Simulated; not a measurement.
The calculation used DFT PBE, scalar-relativistic, plane waves, PAW. Cutoff 420 eV, Γ-centred meshes of about 0.25 Å⁻¹ or finer for metals and 0.3 Å⁻¹ for insulators (2π included), Gaussian smearing. No spin polarisation.

Relaxed structures of Al₅As, with energies over the first row. Coordination counts Al atoms around As (those within 1.25 times the shortest such distance or 1.15 times the sum of covalent radii; the shortest distance is added where it is long for a bond; a slash parts the counts of unlike sites).

```csv
#,form,sites,V (Å³/atom),coordination,ΔE (meV/atom)
1,P6_322,"Al 6g, 2b, 2d; As 2c",17.0,As 12 from 2.9 Å,0
2,Cmmm,"Al 4i, 2c, 4j; As 2a",17.1,As 12 from 2.8 Å,4
3,P-3m1,"Al 2d, 2d, 1b; As 1a",17.0,As 6 from 3.0 Å,9
4,C2,"Al 4c, 2b, 4c; As 2a",17.2,As 12,15
5,Amm2,"Al 2a, 2a, 2a, 2b, 2b; As 2b",17.1,As 10 from 2.8 Å,17
```

A further structure, relaxed alike:

Space group Pmm2 (No. 25). a = 3.997 Å, b = 4.034 Å, c = 14.370 Å, α = 90.00°, β = 90.00°, γ = 90.00°
| atom | site | symmetry | x | y | z |
| --- | --- | --- | --- | --- | --- |
| Al | 1b | mm2 | 0.0000 | 0.5000 | 0.3179 |
| Al | 1c | mm2 | 0.5000 | 0.0000 | 0.1116 |
| Al | 1c | mm2 | 0.5000 | 0.0000 | 0.8649 |
| Al | 1b | mm2 | 0.0000 | 0.5000 | 0.8827 |
| Al | 1a | mm2 | 0.0000 | 0.0000 | 0.4452 |
| Al | 1c | mm2 | 0.5000 | 0.0000 | 0.5901 |
| Al | 1d | mm2 | 0.5000 | 0.5000 | 0.4563 |
| Al | 1b | mm2 | 0.0000 | 0.5000 | 0.5947 |
| Al | 1a | mm2 | 0.0000 | 0.0000 | 0.7301 |
| Al | 1d | mm2 | 0.5000 | 0.5000 | 0.7393 |
| As | 1d | mm2 | 0.5000 | 0.5000 | 0.2106 |
| As | 1a | mm2 | 0.0000 | 0.0000 | 0.0027 |

Q: Where does it fall in the ranking, and at what energy?

A: It is the lowest, 91 meV/atom below row 1, with space group Pmm2 (No. 25) and 19.3 Å³/atom. Counting Al atoms around As, this cell has As 4/6 and row 1 has As 12 from 2.9 Å. Around Al on its first site lie 2 As at 2.52 Å and 4 Al at 2.72–2.82 Å; Al on its second site has 4 As at 2.47–2.54 Å; around Al on its third site lie 8 Al at 2.71–2.85 Å and 2 As at 2.81 Å; As on its first site has 4 Al at 2.47–2.52 Å; 8 more sites not described.

For metals, differences of a few meV/atom aren't resolved. With atoms moved at random, the further cell came back. Row 1, row 2, row 3, row 4 and row 5 had no clear such test and can be saddle points. Some candidate types were left out of the draw beforehand, so a known form may be missing.

Time and hardware: 6 of the runs behind this (PBE cell relaxation; inputs of 6 to 12 atoms) needed 2 to 16 min of wall time each (median 8.4 min), on one thread of Intel Xeon at 2.5 GHz (Skylake/Cascade Lake). Launch command: `dft run input.yaml --threads 1 --pin off --max-ram 2560MiB --backend cpu --events-out ev --progress --plain --runs-dir out`. The hosts were shared with other jobs. The program was a development build.
